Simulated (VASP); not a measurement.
The system is MnBr2.

```
CELL_PARAMETERS angstrom
0.00000 3.34348 3.34348
3.34348 0.00000 3.34348
3.34348 3.34348 0.00000
ATOMIC_POSITIONS crystal
Mn 0.00000 0.00000 0.00000
Br 0.25000 0.25000 0.25000
Br 0.75000 0.75000 0.75000
```

The cell comes from a database or a generator and needn't be the stable form of this composition.

Base run:

| Quantity | Value |
| --- | --- |
| Program | VASP 6.6.1 |
| Functional | r2SCAN |
| Potentials or basis | VASP PAW PBE potentials, release 64 (Mn_pv, Br) |
| Cutoff | 520 eV |
| k mesh | 5 × 5 × 5 |
| Occupations | gaussian, width 0.05 eV |
| Spin | collinear spin, ferromagnetic start |
| Starting moments | [4.0, 0.0, 0.0] μB |
| Hubbard terms | Mn d U = 2 eV |

Its results: band gap on the k mesh 2.20 eV, indirect (least direct gap 2.95 eV); pressure 2.6 GPa; net moment 5.00 μB per cell; site moments Mn +4.63; Br +0.06 μB.

Problem. The run is repeated on the same cell with these changes: hubbard terms from Mn d U = 2 eV to Mn d U = 5 eV; further incar settings from ALGO = Normal; EDIFF = 1e-06 to ALGO = Normal; EDIFF = 1e-07. What comes out?

Solution. Band gap on the k mesh 2.17 eV, indirect (least direct gap 3.16 eV); pressure 3.4 GPa; net moment 5.00 μB per cell; site moments Mn +4.71; Br +0.03 μB.

Caveats: the PAW data sets were made with another functional, which shifts forces and pressure a little; an odd mesh through Γ misses points on the zone boundary, where band edges often lie.

Timing: of two timed runs behind this (r2SCAN+U single point; inputs of 3 atoms), the shorter needed 4.5 min of wall time and the longer 5.3 min, on one MPI rank of Intel Xeon Platinum 8175M (Skylake/Cascade Lake). Launch command: `mpirun -np 1 vasp_std > vasp.out`. The hosts were shared, so the times are rough.
